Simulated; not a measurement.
Computed with DFT PBE, scalar-relativistic, plane waves, PAW. Settings: cutoff 420 eV, Γ-centred meshes spaced at most about 0.3 Å⁻¹, and about 0.25 Å⁻¹ or finer for metals (2π included), Gaussian smearing. No spin polarisation.

Temperature and zero-point effects are left out.

Question: Order these relaxed structures of Tl₂SbBr₂Cl by energy, lowest first, with the energy over the lowest of them.
A.

```xyz
6
Lattice="5.6492 0.0000 0.0000 0.0000 5.6492 0.0000 0.0000 0.0000 7.5287" Properties=species:S:1:pos:R:3 pbc="T T T"
Tl    0.0000    2.8246    6.9492
Tl    2.8246    0.0000    6.9492
Sb    2.8246    2.8246    1.9634
Br    0.0000    2.8246    2.6431
Br    2.8246    0.0000    2.6431
Cl    0.0000    0.0000    5.8472
```

B.

```xyz
6
Lattice="4.7633 0.0000 0.0000 0.0000 4.7633 0.0000 0.0000 0.0000 10.3424" Properties=species:S:1:pos:R:3 pbc="T T T"
Tl    2.3816    2.3816    2.9244
Tl    2.3816    2.3816    7.4181
Sb    0.0000    0.0000    0.0000
Br    0.0000    0.0000    7.4436
Br    0.0000    0.0000    2.8988
Cl    2.3816    2.3816    0.0000
```

Answer: A (0 meV/atom), B (64 meV/atom). Forms: A P4mm; B P4/mmm. Counting Br or Cl atoms around Sb and Tl (for each partner element, those within 1.25 times its shortest distance or 1.15 times the sum of covalent radii, where it is the nearest in units of that sum or under 1.3; the shortest distance is added where it is long for a bond): A has Tl 3 from 3.0 Å, Sb 4; B has Tl 5 from 2.9 Å, Sb 2. Both come from invented guesses. The lowest form computed isn't among them: it has space group R-3m (No. 166), 34.9 Å³/atom and lies 60 meV/atom below the best shown.

No dispersion correction is applied, so the spacing and binding between layers, chains or molecules are poorly described (P4mm, P4/mmm), and this can change margins and order among such cells. Spin–orbit coupling, which can matter for Sb and Tl, is left out. Cells relaxed within their symmetry can be saddle points. Some candidate types were left out of the draw beforehand, so a known form may be missing.
